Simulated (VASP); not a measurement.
Crystal: Hg2SeO.

```xyz
4
Lattice="1.9028 1.0986 6.4606 -1.9028 1.0986 6.4606 0.0000 -2.1971 6.4606" Properties=species:S:1:pos:R:3 pbc="T T T"
O     0.0000    0.0000   -0.0726
Se    0.0000    0.0000    9.8353
Hg    0.0000    0.0000   12.3830
Hg    0.0000    0.0000    2.0816
```

The cell was built by a generator and needn't be a form met in nature.

The cell isn't the ideal one: hydrostatic strain -4.2%.

Base run:

- Program: VASP 6.6.1
- Functional: PBE
- Potentials or basis: VASP PAW PBE potentials, release 64 (O, Se, Hg)
- Cutoff: 520 eV
- k mesh: 8 × 8 × 8
- Occupations: fermi-dirac, width 0.02 eV
- Spin: no spin polarisation

Its results: band gap on the k mesh none (metal or under the smearing width); pressure 14.5 GPa; largest force 0.173 eV/Å.

Question: The run is repeated on the same cell with these changes: functional from PBE to r2SCAN; further incar settings from ALGO = Fast; EDIFF = 1e-06; NBANDS = 26 to ALGO = Normal; EDIFF = 1e-06; NBANDS = 26. What comes out?

Answer: Band gap on the k mesh none (metal or under the smearing width); pressure 12.0 GPa; largest force 0.097 eV/Å.

Caveats: the PAW data sets were made with another functional, which shifts forces and pressure a little (some runs).

Not every run made on this cell is shown here.

Wall-clock times with 4 atoms in the input: PBE single point, 6.8 min; r2SCAN single point, 24 min. They ran on one MPI rank of Intel Xeon Platinum 8259CL (Skylake/Cascade Lake). Launch command: `mpirun -np 1 vasp_std > vasp.out`. The times give a sense of scale, and aren't a controlled comparison. The hosts were shared, so the times are rough.
